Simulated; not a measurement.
## ZnS with Na replacing Zn: Gradients around a point defect

Defect: Na replacing Zn, cell charge -1, 24 atoms; a supercell of ZnS (space group P6_3mc) built from a structure deposited in the COD, with the ions relaxed around the defect (PBE).

Space group P31m (No. 157); a = 6.6211, c = 12.5200 Å, γ = 120.00°.

| site | Wyckoff | site symmetry | x | y | z |
| --- | --- | --- | --- | --- | --- |
| Na | 1a | 3.m | 0.0000 | 0.0000 | 0.0009 |
| Zn2 | 2b | 3.. | 0.3333 | 0.6667 | 0.9961 |
| Zn4 | 1a | 3.m | 0.0000 | 0.0000 | 0.5014 |
| Zn5 | 2b | 3.. | 0.3333 | 0.6667 | 0.5004 |
| Zn7 | 3c | ..m | 0.3351 | 0.3351 | 0.2512 |
| Zn10 | 3c | ..m | 0.3383 | 0.0000 | 0.7509 |
| S13 | 1a | 3.m | 0.0000 | 0.0000 | 0.2049 |
| S14 | 2b | 3.. | 0.3333 | 0.6667 | 0.1870 |
| S16 | 1a | 3.m | 0.0000 | 0.0000 | 0.6881 |
| S17 | 2b | 3.. | 0.3333 | 0.6667 | 0.6838 |
| S19 | 3c | ..m | 0.3351 | 0.3351 | 0.4393 |
| S22 | 3c | ..m | 0.3600 | 0.0000 | 0.9320 |

One atom of each set is listed.

Level of theory: DFT, r2SCAN, plane waves and PAW, scalar-relativistic, 500 eV cutoff, Γ-centred 3×3×2 k-points, Fermi–Dirac smearing 0.01 eV, cell charge -1.

Conventions: |V_zz| ≥ |V_yy| ≥ |V_xx|, η = (V_xx − V_yy)/V_zz, C_Q = eQV_zz/h.

Moments used: Q(23Na) = 104.0 mb; Q(33S) = -69.40 mb; Q(67Zn) = 122.0 mb.

The last gradient column comes from a run on the pure host: its own cell of 8 atoms at the same lattice, r2SCAN, 10×10×3 k-points, ions relaxed with PBE. Small differences can come from the two k-meshes.

Task: List the sites by distance from the defect with their parameters.

Result: The run is not spin-polarised.

| site | atoms alike | distance (Å) | to the next image (Å) | V_zz (10²¹ V/m²) | η | C_Q (MHz) | V_zz (η) in the pure host |
| --- | --- | --- | --- | --- | --- | --- | --- |
| Na | 1 | 0.00 | 6.62 | 0.097 | 0.00 | 0.245 | Zn 0.15 (0.00) |
| S22 | 3 | 2.54 | 4.32 | -8.72 | 0.44 | 14.6 | 0.20 (0.00) |
| S13 | 1 | 2.55 | 7.10 | -9.40 | 0.00 | 15.8 | 0.094 (0.00) |
| Zn2 | 2 | 3.82 | 3.82 | 3.63 | 0.00 | 10.7 | 0.15 (0.00) |
| Zn7 | 3 | 3.84 | 5.40 | -1.74 | 0.23 | -5.13 | 0.007 (0.00) |
| Zn10 | 3 | 3.85 | 5.38 | -2.78 | 0.14 | -8.21 | 0.007 (0.00) |
| S16 | 1 | 3.92 | 7.69 | 0.52 | 0.00 | -0.873 | 0.094 (0.00) |
| S14 | 2 | 4.48 | 4.48 | -0.52 | 0.00 | 0.875 | 0.094 (0.00) |
| S17 | 2 | 5.51 | 5.51 | 0.13 | 0.00 | -0.223 | 0.094 (0.00) |
| S19 | 3 | 5.92 | 7.04 | -1.28 | 0.19 | 2.15 | 0.20 (0.00) |
| Zn4 | 1 | 6.25 | 6.27 | -0.58 | 0.00 | -1.70 | 0.15 (0.00) |
| Zn5 | 2 | 7.33 | 7.33 | -0.86 | 0.00 | -2.53 | 0.15 (0.00) |

Against the pure host, among the host's own atoms, the gradient tensor moves most on S13 at 2.55 Å, by 9.49 along its most changed direction (V_zz from 0.094 to -9.40); on Zn5, the farthest listed (7.33 Å), it moves by 1.01. On S22 the largest value lies along another axis than in the host, so the two V_zz can't be compared directly. On S13, S14, Zn4 and Zn5 the defect's part outweighs the host's, and V_zz turns sign along the same axis.

The impurity has 4 S at 2.54–2.55 Å.

The defect repeats with the cell of 24 atoms, so it feels its images. Zn2, S14, S17, Zn4 and Zn5 lie about as near to a second image as to the first, so V_zz and η there (zeros too) aren't those beside a lone defect. The relaxation keeps the site symmetry 3m of the start, so the impurity can move only along its axis; a start off the site could end lower. A uniform background compensates the cell's charge. With these PAW files V_zz is typically within 2 to 3 % of all-electron values, but misses above 10 % occur on Zn.

The run took 93 s of wall time (93 s of CPU time) and 1.7 GiB at its peak, on 1 thread of Intel Xeon Platinum 8259CL CPU @ 2.50GHz (Skylake/Cascade Lake) (x86_64; 4 cores open to the job, memory cap 3.0 GiB, no GPU), a shared host with a load of 0.2 a core.
